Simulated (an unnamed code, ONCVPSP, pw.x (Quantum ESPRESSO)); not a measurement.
## Sn (Z = 50): does the ONCV potential hold in the solid?

* Element: tin
* Generator: ONCVPSP 4.0.1.1 (patched build)
* Type: optimised norm-conserving Vanderbilt (ONCV)
* Functional: PBEsol
* Relativity: scalar-relativistic
* Frozen core: [Kr] 4d10
* Valence charge: 4
* Reference configuration: 5s2 5p2
* Partial waves: 5s: rc 2.10 bohr, ncon 4, nbas 7, qcut 3 1/bohr, 2 projectors, debl 0.6 Ha; 5p: rc 2.70 bohr, ncon 4, nbas 8, qcut 3.2 1/bohr, 3 projectors, debl 2.6 Ha; d scattering state at 0.38 Ha: rc 2.85 bohr, ncon 4, nbas 7, qcut 3.5 1/bohr, 2 projectors, debl 0.6 Ha
* Local potential: polynomial inside 1.85 bohr (lpopt 4, dvloc0 4 Ha)
* Core correction: none

Atomic tests: cutoffs needed: 12 Ha and 25 Ha (the cutoffs (Ha) at which the residual kinetic energy of the hardest occupied pseudo-wave falls to 1 and 0.1 mHa per electron); ghost test: no bound ghost flagged; GHOST(+) flagged for d at 308.7 eV, d at 494.6 eV; largest excitation error: +50 meV (all-electron minus pseudo) for 5s0 5p4, out of 4 test configurations.

Crystal test: fcc Sn in pw.x 7.5, no spin, 12³ k-points, Fermi–Dirac smearing 0.01 Ry, cutoffs 60/240 Ry. The reference is all-electron LAPW (unnamed code) with the same functional, mesh and smearing; V0 and B0 come from Birch–Murnaghan fits to the pressures at five volumes. Errors are pseudo minus all-electron; Δ is the rms difference of the E(V) curves that follow from these fits, minima aligned, over ±6 % about the mean V0. Mesh and smearing are coarse, so the numbers serve the comparison and aren't converged zero-temperature values; the lattice is a test structure that the element need not adopt.

```
V (Å³/atom)  P all-electron (GPa)  P pseudo (GPa)
     25.225                  3.04            3.70
     25.889                  1.34            1.95
     26.553                 -0.13            0.44
     27.217                 -1.40           -0.88
     27.881                 -2.50           -2.01
```

All-electron: a0 = 4.732 Å (V0 = 26.49 Å³/atom), B0 = 55.2 GPa.

Pseudopotential: mean pressure error (GPa): +0.57; a0 (Å): 4.748; a0 error (%): +0.34; B0 error (%): -1.8; Δ (meV/atom): 3.3.

Question: At the middle volume, how do free energy and pressure move when the wave cutoff is lowered (ecutrho kept at four times it)?

Answer:

| cutoff (Ry) | shift of F (meV/atom) | shift of P (GPa) |
| --- | --- | --- |
| 27 | +67.6 | +0.22 |
| 36 | +50.0 | -0.19 |
| 48 | +13.7 | -0.33 |

Input at the middle volume:

```
&control
  calculation='scf', prefix='x', pseudo_dir='./', outdir='./tmp', tstress=.true., disk_io='none'
/
&system
  ibrav=0, nat=1, ntyp=1, ecutwfc=60, ecutrho=240, nbnd=9,
  occupations='smearing', smearing='fd', degauss=0.01
/
&electrons
  conv_thr=1e-09, mixing_beta=0.4, electron_maxstep=70
/
ATOMIC_SPECIES
Sn 1.0 Sn.UPF
CELL_PARAMETERS angstrom
  0.00000000 2.36788824 2.36788824
  2.36788824 0.00000000 2.36788824
  2.36788824 2.36788824 0.00000000
ATOMIC_POSITIONS crystal
Sn 0.0000 0.0000 0.0000
K_POINTS automatic
12 12 12 0 0 0
```

```bash
pw.x < Sn.scf.in > Sn.scf.out
```

Lines of the output:

```
Message from routine setup:
     using ibrav=0 with symmetry is DISCOURAGED, use correct ibrav instead
     lattice parameter (alat)  =       6.3281  a.u.
     unit-cell volume          =     179.1885 (a.u.)^3
     number of electrons       =         4.00
     number of Kohn-Sham states=            9
     kinetic-energy cutoff     =      60.0000  Ry
     charge density cutoff     =     240.0000  Ry
     scf convergence threshold =      1.0E-09
     Exchange-correlation= PBESOL
     number of k points=    72  Fermi-Dirac smearing, width (Ry)=  0.0100
     iteration #  1     ecut=    60.00 Ry     beta= 0.40
     c_bands:  1 eigenvalues not converged
     total energy              =      -7.06135516 Ry
     estimated scf accuracy    <       0.00168233 Ry
     iteration #  2     ecut=    60.00 Ry     beta= 0.40
     total energy              =      -7.06120941 Ry
     estimated scf accuracy    <       0.00052772 Ry
     iteration #  3     ecut=    60.00 Ry     beta= 0.40
     total energy              =      -7.06122940 Ry
     estimated scf accuracy    <       0.00000101 Ry
     iteration #  4     ecut=    60.00 Ry     beta= 0.40
     total energy              =      -7.06123019 Ry
     estimated scf accuracy    <       0.00000001 Ry
     iteration #  5     ecut=    60.00 Ry     beta= 0.40
     the Fermi energy is     6.5957 ev
!    total energy              =      -7.06123020 Ry
     estimated scf accuracy    <          1.0E-09 Ry
     smearing contrib. (-TS)   =      -0.00275326 Ry
     The total energy is F=E-TS. E is the sum of the following terms:
     one-electron contribution =       3.13500776 Ry
     hartree contribution      =       0.05502339 Ry
     xc contribution           =      -2.05148432 Ry
     ewald contribution        =      -8.19702378 Ry
     convergence has been achieved in   5 iterations
          total   stress  (Ry/bohr**3)                   (kbar)     P=        4.36
     Message from routine punch:
     Nothing written, as per user request (disk_io='none')
```

The run at the middle volume (72 k-points, 5 iterations) took about 8.1 s on one core of a shared host (Neoverse-V1, 32 threads, 247 GiB, load 34).
